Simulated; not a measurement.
**Which arrangement of a defect in rocksalt LiCl is lowest?**

Calculated with an electronic-structure code (density functional theory, PAW, plane waves); no spin–orbit coupling unless a column names it. Supercell Cl32Li32Zn, charge 0, a = 10.133 Å, b = 10.133 Å, c = 10.133 Å, α = 90.00°, β = 90.00°, γ = 90.00°, the single k point (¼, ¼, ¼) without its symmetry partners. All starts hold the same atoms, so total energies compare directly. Each was relaxed with PBEsol in a fixed cell; other functionals are single points on PBEsol atoms.

Starts (places in fractions of the cell):
- start 1: Zn started in the widest void at (0.375, 0.375, 0.375)
- start 2: Zn started on a Cl site and Cl started in the widest void, 2.19 Å apart on the ideal sites at (0.250, 0.500, 0.500; 0.125, 0.375, 0.375)
- start 3: an added Zn started as a split pair with a Li atom at (0.500, 0.500, 0.500)
- start 4: Zn started at a second open point at (0.375, 0.500, 0.375)
- start 5: Zn started midway between two neighbours at (0.375, 0.500, 0.500)
- start 6: Zn started on a Li site and Li started in the widest void, 2.19 Å apart on the ideal sites at (0.500, 0.500, 0.500; 0.375, 0.375, 0.375)
- start 7: an added Zn started as a split pair with a Cl atom at (0.250, 0.500, 0.500)

Q: Which start is likely to end lowest, and by about how much?

A: PBEsol: start 1, start 3, start 4, start 5, start 6 (one structure), by 0.23 eV over the next; r²SCAN: start 1, start 3, start 4, start 5, start 6 (one structure), by 0.28 eV over the next.

```csv
start,PBEsol energy above the lowest (eV),r²SCAN energy above the lowest (eV),"moment (μB; PBEsol, r²SCAN)",nearest atoms at the end (Å)
start 1,0.00,0.00,0 (no spin),"Li 2.33, Cl 2.63, Cl 2.63, Cl 2.63"
start 2,0.24,0.30,0 (no spin),"Li 2.55, Li 2.55, Li 2.55, Li 2.57"
start 3,0.00,0.00,0 (no spin),"Li 2.32, Cl 2.62, Cl 2.62, Cl 2.64"
start 4,0.00,0.00,0 (no spin),"Li 2.34, Cl 2.63, Cl 2.63, Cl 2.63"
start 5,0.00,0.00,0 (no spin),"Li 2.32, Cl 2.62, Cl 2.62, Cl 2.63"
start 6,0.00,0.00,0 (no spin),"Li 2.33, Cl 2.63, Cl 2.63, Cl 2.63"
start 7,0.23,0.28,0 (no spin),"Li 2.46, Li 2.59, Li 2.63, Li 2.63"
```

The functionals agree on the lowest. By r²SCAN the Boltzmann weight of the second against the lowest is about 0.04 at 1000 K, before site counts and vibrations. In start 1, start 2, start 4, start 5, start 7 an atom moved over 1.2 Å, so the end is another structure than the start's name says. Two or more spare electrons ran without spin, so states with unpaired spins weren't tried; where they sit decides much of these differences.

Nearest atoms count from the first placed atom, else from the first vacant site. Each end is a point of small forces, not tested as a minimum, and a lower structure may exist that no start reached.

Run times: 14 timed runs behind this (inputs of 65 atoms) needed 12 s to 2.4 min of wall time each (median 45 s), on 8 threads of various AMD EPYC, Arm Neoverse and Intel Xeon processors. Of these: r2SCAN single point (7 runs), 12 to 67 s each; PBEsol relaxation (5 runs), 34 s to 2.4 min each. Launch command: `dft run in.yaml --threads 8 --pin off --max-ram 13300MiB --runs-dir r --events-out ev --progress --plain`. This isn't a like-for-like benchmark. The hosts were shared with other jobs. The program was a development build.
